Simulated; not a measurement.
Charge transition levels of P started on a Ge site in diamond Ge

Supercell of 128 atoms (a = 16.053 Å, b = 16.053 Å, c = 16.053 Å, α = 60.00°, β = 60.00°, γ = 60.00°), the single k point (¼, ¼, ¼) without its symmetry partners, the program with PAW and plane waves, without spin–orbit coupling. Each charge state was relaxed with PBEsol; other functionals are single points on PBEsol atoms; where several starts ran, each row takes the lowest. The valence top and gap of the host come from its small cell on a dense mesh, lined up by the mean potential. Energies hold the monopole and alignment terms (assumed dielectric constant 16.0) and put the Fermi level at the host's valence top.

PBEsol (host gap 0.00 eV):

```tsv
charge	energy less that of q = +2 (eV)	moment (μB)	nearest atoms to the placed atom or the middle of the vacant sites (Å)
+2*	0.000	0.0	Ge 2.43, Ge 2.43, Ge 2.43, Ge 2.43
0*	-0.375	0.0	Ge 2.42, Ge 2.42, Ge 2.42, Ge 2.43
```

Q: Where do the PBEsol transition levels lie? A level (q/q′) is [E(q′) − E(q)]/(q − q′).

A: Among the charges computed, from the valence top: (+2/0) at -0.19 eV (with a starred state), below the gap, across charges that are missing here (it is a level only if those are never the lowest).

r²SCAN (host gap 0.35 eV):

```
charge  energy less that of q = +2 (eV)  moment (μB)  nearest atoms to the placed atom or the middle of the vacant sites (Å)
   +2*                            0.000          0.0                                      Ge 2.43, Ge 2.43, Ge 2.43, Ge 2.43
    0*                           -0.054          1.0                                      Ge 2.42, Ge 2.42, Ge 2.42, Ge 2.43
```

Q: Where do the r²SCAN transition levels lie? A level (q/q′) is [E(q′) − E(q)]/(q − q′).

A: Among the charges computed, from the valence top: (+2/0) at -0.03 eV (with a starred state), below the gap, across charges that are missing here (it is a level only if those are never the lowest).

* the charge sits partly or wholly in a band of the host, so this cell can't place a level with this state, and a match or miss with it says little.

A level within a few tenths of an eV of an edge may be shallow, or near the edge only because that functional's gap is too small. A cell of this size at one k point can't place a shallow carrier.

PBEsol closes or nearly closes the host's gap, so its charge states and levels have no sound basis.

A level outside the gap means that one of its two charge states isn't stable for a Fermi level in the gap, in this cell.

The negative +2/0 crossings don't make phosphorus a deep or double donor in germanium. Substitutional P has one valence electron more than the Ge it replaces. Four go into bonds, and the fifth is bound only weakly, because strong dielectric screening and a small effective mass spread it over many lattice sites. The familiar result is a shallow single donor, with the singly positive state, absent here, lowest over nearly all of the gap. Going on to +2 would then take an electron from the host's valence states rather than from a second donor orbital.

The P–Ge distances fit this picture: they hardly change when two electrons are added, which suggests that these electrons enter extended states rather than P–Ge bonding or antibonding orbitals. The r²SCAN moment of 1.0 μB for neutral P matches its odd electron count but doesn't show that the spin sits on phosphorus. The zero moments can't mean closed shells either, since +2 and neutral both have an odd number of electrons; fractional band filling is the probable cause.

Time and hardware: 13 timed runs behind this (inputs of 2 to 128 atoms) took 1.3 to 98 s of wall time each (median 14 s), on 2 to 8 threads of Arm Neoverse V2 (where recorded), plus one NVIDIA GB200 or GB300 GPU for 10 of the runs. For example: PBEsol single point (4 runs, 2 to 128 atoms), 1.9 to 71 s each on 7 to 8 threads, plus one NVIDIA GB300 GPU for 3 of the runs; r2SCAN single point (7 runs, 2 to 128 atoms), 1.3 to 98 s each on 2 to 8 threads, plus one NVIDIA GB200 or GB300 GPU for 5 of the runs; PBEsol relaxation (128 atoms), 20 s on one NVIDIA GB200 GPU, with 8 threads. Launch command of the longest: `dft run in.yaml --threads 8 --pin off --max-ram 118750MiB --runs-dir r --events-out ev --progress --plain --backend cuda --devices 0,`. Each time covers all that its run computed. Some machines were shared, and the program was a development build.
